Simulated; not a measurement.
Polymorphs and borrowed structures of BaCu2S2

BaCu2S2 was placed in 3 structures, borrowed from other compounds or built from prototypes, and relaxed with PBEsol and then r2SCAN+rVV10, symmetry kept. Energies are static, from a final single point; gaps are the least over its mesh and special points. The cells were built from prototypes, so some may not be known phases; spin polarisation is off.

```csv
start,ends in,volume (Å³/atom),"energy, r2SCAN+rVV10 (meV/atom)","gap, r2SCAN+rVV10 (eV)",shaken (PBEsol)
CaGa2P2 type (No. 194),P6_3/mmc,21.11,151,0.16,not tested
BaCu2O2 type (No. 141),I4_1/amd,24.48,0,1.73,not tested
CaBe2N2 type (No. 140),I4/mcm,21.74,2,0.75,not tested
```
Energies count from the lowest cell; the last column tells what a randomly displaced small cell does when relaxed without symmetry, which tests only the distortions that fit it.

The two lowest cells, from BaCu2O2 type (No. 141) and CaBe2N2 type (No. 140), differ by 2 meV an atom, too little for a functional to decide. Other structures, not tried here, could lie lower.

The cells in order of energy (the first three):
- BaCu2O2 type (No. 141): I4_1/amd, 24.48 Å³ an atom. Around Ba lie 6 S at 3.14–3.17 Å; around Cu lie 2 S at 2.14 Å; around S lie 2 Cu at 2.14 Å and 3 Ba at 3.14–3.17 Å.
- CaBe2N2 type (No. 140): I4/mcm, 21.74 Å³ an atom. Around Ba lie 8 S at 3.37 Å and 8 Cu at 3.57 Å; around Cu lie 3 S at 2.17–2.24 Å and 1 Cu at 2.46 Å and 4 Ba at 3.57 Å; around S lie 3 Cu at 2.17–2.24 Å and 4 Ba at 3.37 Å.
- CaGa2P2 type (No. 194): P6_3/mmc, 21.11 Å³ an atom. Around Ba lie 6 S at 3.12 Å; around Cu lie 3 S at 2.32 Å; around S lie 3 Cu at 2.32 Å and 3 Ba at 3.12 Å.

The lowest symmetric cell:
```yaml
crystal:
  lattice:
    - [-3.16937, 3.16937, 6.09169]
    - [3.16937, -3.16937, 6.09169]
    - [3.16937, 3.16937, -6.09169]
  atoms:
    - { symbol: Ba, position: [0.00000, 0.00000, 0.00000] }
    - { symbol: Ba, position: [0.75000, 0.25000, 0.50000] }
    - { symbol: Cu, position: [0.37500, 0.62500, 0.25000] }
    - { symbol: Cu, position: [0.87500, 0.62500, 0.25000] }
    - { symbol: Cu, position: [0.37500, 0.12500, 0.75000] }
    - { symbol: Cu, position: [0.37500, 0.62500, 0.75000] }
    - { symbol: S, position: [0.74262, 0.74262, 0.00000] }
    - { symbol: S, position: [0.49262, 0.99262, 0.50000] }
    - { symbol: S, position: [0.00738, 0.50738, 0.50000] }
    - { symbol: S, position: [0.25738, 0.25738, 0.00000] }
```

The runs are scalar-relativistic, without spin-orbit coupling.

Wall-clock times with 10 atoms in the input: r2SCAN+rVV10 single point (3 runs), 15 to 77 s each; PBEsol relaxation (3 runs), 33 s to 2.1 min each; r2SCAN+rVV10 relaxation (3 runs), 58 s to 3.8 min each. They ran on 4 threads of AMD EPYC 9R45 (Zen 5) or Intel Xeon at 2.5 GHz (Skylake/Cascade Lake). Launch command: `dft run input.yaml --threads 4 --pin off --max-ram 4608MiB --backend cpu --events-out ev --progress --plain --runs-dir out`. Each time covers all that its run computed. The hosts were shared, and the program was a development build.
